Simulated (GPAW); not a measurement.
RhO2:

```
CELL_PARAMETERS angstrom
0.00000 2.39676 2.39676
2.39676 0.00000 2.39676
2.39676 2.39676 0.00000
ATOMIC_POSITIONS crystal
Rh 0.00000 0.00000 0.00000
O 0.25000 0.25000 0.25000
O 0.75000 0.75000 0.75000
```

The cell comes from a database or a generator and needn't be the stable form of this composition.

* Program: GPAW 26.7.0
* Task: relaxation of cell and atoms
* Functional: LDA
* Potentials or basis: the program's PAW data sets (release 1.2.1) made for this functional
* Cutoff: 800 eV
* Basis: pw
* k mesh: 10 × 10 × 10
* Occupations: fermi-dirac, width 0.05 eV
* Spin: no spin polarisation

At the start: pressure 4.5 GPa; volume 9.18 Å³/atom.

Task: Where does the relaxation end?

Result: Over 3 steps the energy falls by 2.0 meV/atom and the volume is 9.31 Å³/atom (+1.4 %); space group Fm-3m (No. 225, to 0.05 Å).

Step by step:
| step | energy change (eV) | largest force (eV/Å) | pressure (GPa) | volume (Å³) |
| --- | --- | --- | --- | --- |
| 1 | 0.0000 | 0.0000 | 4.49 | 27.54 |
| 2 | -0.0026 | 0.0000 | 3.31 | 27.64 |
| 3 | -0.0060 | 0.0000 | 0.05 | 27.93 |

Final structure:
```
Rh O
1.0
     0.00000    2.40804    2.40804
     2.40804    0.00000    2.40804
     2.40804    2.40804    0.00000
Rh O
1 2
Direct
  0.00000 0.00000 0.00000
  0.25000 0.25000 0.25000
  0.75000 0.75000 0.75000
```

Caveat: the real-space grid changes only in steps as the cell moves; an odd number of electrons without spin polarisation forces a metal; a magnetic or distorted state may lie lower.

The LDA cell relaxation behind this (3 atoms in its input) needed 89 s of wall time on one thread of Arm Neoverse V2. The host was shared with other jobs.
